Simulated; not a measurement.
Computed with an electronic-structure code, DFT PBE, scalar-relativistic, plane waves, PAW. All cells share a 420 eV cutoff and Γ-centred k meshes spaced at most about 0.3 Å⁻¹ (2π included). No spin polarisation.

Temperature and zero-point effects are left out.

**Question.** Order these relaxed structures of SnGe2Se3 by energy, lowest first, with the energy over the lowest of them.
A.

```
CELL_PARAMETERS angstrom
2.05929 -5.93868 0.00000
2.05929 5.93868 0.00000
0.00000 0.00000 12.44421
ATOMIC_POSITIONS crystal
Sn 0.38249 0.61751 0.25000
Sn 0.61751 0.38249 0.75000
Ge 0.34812 0.65188 0.58886
Ge 0.34812 0.65188 0.91114
Ge 0.65188 0.34812 0.41113
Ge 0.65188 0.34812 0.08886
Se 0.15055 0.84945 0.25000
Se 0.13675 0.86325 0.57358
Se 0.13675 0.86325 0.92642
Se 0.86325 0.13675 0.42642
Se 0.84945 0.15055 0.75000
Se 0.86325 0.13675 0.07358
```

B.

```
CELL_PARAMETERS angstrom
3.70733 -2.03517 0.00000
3.70733 2.03517 0.00000
-0.32192 0.00000 10.04344
ATOMIC_POSITIONS crystal
Sn 0.99010 0.99010 0.00449
Ge 0.30635 0.30635 0.66320
Ge 0.64034 0.64034 0.34561
Se 0.02167 0.02167 0.49556
Se 0.35601 0.35601 0.17669
Se 0.68971 0.68971 0.81445
```

**Answer.** B (0 meV/atom), A (19 meV/atom). Forms: B Cm; A Cmcm. Counting Se atoms around Ge and Sn (those within 1.25 times the shortest such distance or 1.15 times the sum of covalent radii, 1.27 where that leaves under three; a plus sign parts nearer from farther groups): B has Sn 3+3, Ge 3+3; A has Sn 1+4, Ge 1+4. Origin: A, invented; B, invented, then shaken at random and relaxed again.

Weakly bound directions are ill-defined at this level, which has no dispersion term (Cmcm), and this can change margins and order among such cells. Cells relaxed within their symmetry can be saddle points. Some types were kept out of the candidates beforehand, so the set may lack a known form.
